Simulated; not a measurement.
**Two states of CoF₂**

```
Co F
1.0
     4.74921    0.00000    0.00000
     0.00000    4.74921    0.00000
     0.00000    0.00000    3.12190
Co F
2 4
Direct
  0.00000 0.00000 0.00000
  0.50000 0.50000 0.50000
  0.30400 0.30400 0.00000
  0.69600 0.69600 0.00000
  0.80400 0.19600 0.50000
  0.19600 0.80400 0.50000
```

Level: PBE, with U_eff = 2.77 eV on Co d (all-electron-ortho-atomic projectors); 420 eV; 5×5×8 Γ-centred mesh; gaussian occupations (width 0.0347 eV); the program, fixed geometry.

State A: Co1 up, Co2 up (collinear spin). State B: Co1 up, Co2 down (collinear spin).

Question: Which state is lower, and how do they differ?

Answer: State B is lower by 8.0 meV an atom at zero smearing.

```
state  free energy (meV/atom)  largest moment in a small sphere (μB)  net moment (μB/cell)  gap on mesh (eV)  pressure (GPa)  largest force (eV/Å)
    A                     8.0                                   2.62                  6.00              2.92             5.4                  0.11
    B                     0.0                                   2.59                  0.00              2.93             5.1                  0.13
```

Origin: a known structure type with other elements, at an estimated volume, so it need not be a known compound. Caveats: gaps of Fe, Co and Ni magnets come out low on these datasets; an odd or shifted mesh can miss the band edges, so this level's true gap may be smaller.

Cost: of two timed runs behind this (inputs of 6 atoms), the shorter needed 50 s of wall time and the longer 65 s, on one thread (processor not recorded). The program was a development build.
